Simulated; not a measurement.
Level of theory: DFT PBE, scalar-relativistic, plane waves, PAW. Settings: cutoff 420 eV, Γ-centred meshes spaced at most about 0.3 Å⁻¹, and about 0.25 Å⁻¹ or finer for metals (2π included), Gaussian smearing. No spin polarisation.

Temperature and zero-point effects are left out.

Two forms of Sc3Ta were relaxed alike.

A.

Space group Pm-3m (No. 221). a = 4.444 Å, b = 4.444 Å, c = 4.444 Å, α = 90.00°, β = 90.00°, γ = 90.00°
```
atom  site  symmetry       x       y       z
  Sc    3d    4/mm.m  0.5000  0.0000  0.0000
  Ta    1b      m-3m  0.5000  0.5000  0.5000
```

B.

Space group P6_3/mmc (No. 194). a = 6.381 Å, b = 6.381 Å, c = 5.019 Å, α = 90.00°, β = 90.00°, γ = 120.00°
```csv
atom,site,symmetry,x,y,z
Sc,6h,mm2,0.3453,0.1726,0.7500
Ta,2d,-6m2,0.6667,0.3333,0.2500
```

Question: Which form is favoured at zero pressure, and by what margin per atom?

Answer: B is lower, by 47 meV/atom. A has the Cu3Au (L1_2) type, space group Pm-3m (No. 221), 21.9 Å³/atom and no gap on its mesh; B has the Ni3Sn (D0_19) type, space group P6_3/mmc (No. 194), 22.1 Å³/atom and no gap. Counting all near atoms (those within 1.25 times the shortest distance at each site), A and B both have Sc 12, Ta 12. Even the lower one lies +0.13 eV/atom against the reference forms of the elements (uncorrected), so neither is stable at this level. Both come from invented guesses.

These runs have no spin–orbit coupling, which can matter for Ta. Cells relaxed within their symmetry can be saddle points.
